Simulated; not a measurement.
HgF2 built on the fluorite prototype, relaxed with r2SCAN in a PAW code: it is cubic, Fm-3m (No. 225); a = 5.547 Å in the conventional setting, 14.22 Å³ an atom. Hg is surrounded by 8 F at 2.40 Å; F is surrounded by 4 Hg at 2.40 Å. The cell was then strained (x, y and z are the cube axes), with the atoms relaxed again; stress is positive in compression. (Simulation; spin polarisation is off.)

- Uniaxial -2.07 % along x, other directions held: r2SCAN's stress changes by +3.43 GPa along the strain and +1.76 GPa across it.
- Epitaxial strain of +1.5 % in the (001) plane: the free normal strain is -1.42 % and the in-plane stress changes by -2.38 GPa.
- Uniaxial strain of +1.17 % along [111], atoms relaxed: the xy stress changes by -0.071 GPa.
- That strain splits the valence top at Γ by 0.061 eV (r2SCAN).

(1) Estimate C₁₁, C₁₂ and the bulk modulus from the uniaxial step.

(2) What do the film's normal strain and stress say about the elastic constants?

(3) How much elastic energy does the film store, with 14.22 Å³ an atom?

(4) Estimate C₄₄.

(5) Extract the deformation potential d.

Answers

(1) With compression positive, C₁₁ ≈ −Δσ∥/ε = (-3.43)/(-0.0207) = 166 GPa and C₁₂ ≈ (-1.76)/(-0.0207) = 85 GPa; B = (C₁₁ + 2C₁₂)/3 = 112 GPa. A one-sided step carries third-order terms: it reads high by some per cent.

(2) ε⊥/ε∥ = (-0.0142)/(+0.0150) = -0.95, which linear elasticity sets to −2C₁₂/C₁₁ = -1.03 from the uniaxial step. The biaxial modulus is M = −Δσ/ε∥ = 159 GPa (C₁₁ + C₁₂ − 2C₁₂²/C₁₁ = 163 GPa).

(3) u = M ε∥² = −Δσ ε∥ = +2.38 × (+0.0150) = 0.0357 GPa, and 1 GPa Å³ is 6.2415 meV: 3.17 meV an atom. The total energies of the two runs differ by 3.11 meV an atom.

(4) A strain ε along [111] has ε_xy = ε/3 = +0.00390, an engineering shear of 2ε/3, so C₄₄ ≈ −Δσ_xy/(2ε/3) = 9 GPa, atoms relaxed.

(5) Without spin-orbit coupling the splitting is 3√3 |d| ε_xy = √3 |d| |ε|, so |d| = 0.061/(1.732 × 0.0117) = 3.01 eV.

Timing: 4 timed runs behind this (r2SCAN single point; inputs of 3 atoms) took 2.3 to 7.4 s of wall time each, on 2 to 4 threads of Arm Neoverse N1 (where recorded). Launch command of the longest: `dft run input.yaml --threads 2 --pin off --max-ram 2211MiB --backend cpu --events-out ev --progress --plain --runs-dir out`. Some hosts were shared with other jobs. The program was a development build.
